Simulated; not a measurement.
**CdSn₅O: competing structures**

All numbers below come from DFT PBE, scalar-relativistic, plane waves, PAW. All cells share a 420 eV cutoff and Γ-centred k meshes spaced at most about 0.3 Å⁻¹ (about 0.25 or finer for metals, 2π included). No spin polarisation.

Formation energies are uncorrected and refer to the elements' standard structures at the same level (O₂ as a molecule). The references include grey tin.

These are static total energies at zero pressure. Larger cells and other orderings weren't all tried, so the list isn't exhaustive.

Invented guesses were relaxed alike, and ends that match in structure were merged. ΔE counts from the first row. Coordination counts Cd or Sn atoms around O (for each partner element, those within 1.25 times its shortest distance or 1.15 times the sum of covalent radii, where it is the nearest in units of that sum or under 1.3). The ends were matched against large subsets of the Crystallography Open Database and the Materials Project, so a missing match doesn't prove that a structure is unreported.

| # | reached from | type and space group | atoms | Å³/atom | coordination | ΔE (meV/atom) | gap on mesh (eV) | in databases |
| --- | --- | --- | --- | --- | --- | --- | --- | --- |
| 1 | a cell proposed by chemical analogy | P4/nmm (No. 129) | 14 | 24.8 | O 4 | 0 | 0.00 | no match |
| 2 | a cell proposed by chemical analogy | P4/nmm (No. 129) | 14 | 23.9 | O 6 | 71 | 0.00 | no match |
| 3 | SrInAu5 type (I-4m2) | I-4m2 (No. 119) | 7 | 27.1 | O 4 | 144 | 0.00 | no match |

The lowest: Space group P4/nmm (No. 129), tetragonal, a = 3.775 Å, c = 24.381 Å. Cd has 4 Cd at 3.15 Å, 4 Sn at 3.19 Å, 1 Sn at 3.43 Å, 4 Cd at 3.78 Å and 1 Sn at 3.94 Å; Sn on its first site is surrounded by 4 O at 2.24 Å and 12 Sn at 3.59–3.78 Å; Sn on its second site is surrounded by 4 Sn at 3.21 Å and 9 Sn at 3.63–3.78 Å; around Sn on its third site lie 8 Sn at 3.21–3.25 Å, 4 Sn at 3.78 Å and 1 Sn at 4.04 Å; O has 4 Sn at 2.24 Å and 4 O at 2.67 Å; 2 more sites not described. Its energy over the elements is −0.27 eV/atom. A negative formation energy is needed for stability but isn't enough: competing phases decide. An observed structure of this formula, if there is one, may be missing.

```cif
data_structure
_symmetry_space_group_name_H-M 'P4/nmm:1'
_symmetry_Int_Tables_number 129
_cell_length_a 3.7754
_cell_length_b 3.7754
_cell_length_c 24.3810
_cell_angle_alpha 90.000
_cell_angle_beta 90.000
_cell_angle_gamma 90.000
_cell_volume 347.52
loop_
_atom_site_label
_atom_site_type_symbol
_atom_site_symmetry_multiplicity
_atom_site_Wyckoff_symbol
_atom_site_fract_x
_atom_site_fract_y
_atom_site_fract_z
_atom_site_occupancy
Cd1 Cd 2 c 0.00000 0.50000 0.46555 1
Sn1 Sn 2 c 0.50000 0.00000 0.04924 1
Sn2 Sn 2 c 0.00000 0.50000 0.15509 1
Sn3 Sn 2 c 0.50000 0.00000 0.22801 1
Sn4 Sn 2 c 0.00000 0.50000 0.30377 1
Sn5 Sn 2 c 0.50000 0.00000 0.39358 1
O1 O 2 a 0.50000 0.50000 0.00000 1
```

The second: Space group P4/nmm (No. 129), tetragonal, a = 3.373 Å, c = 29.379 Å. Around Cd lie 5 O at 2.39 Å, 8 Cd at 3.37–3.40 Å and 4 Sn at 3.49 Å; Sn on its first site has 12 Sn at 3.37–3.39 Å; Sn on its second site has 12 Sn at 3.37–3.42 Å; O is surrounded by 5 Cd at 2.39 Å and 1 Sn at 2.57 Å; 3 more sites not described. Counting Cd or Sn atoms around O, the first has O 4 and the second has O 6. Cells relaxed within their symmetry can be saddle points. Some candidate types were left out of the draw beforehand, so a known form may be missing.
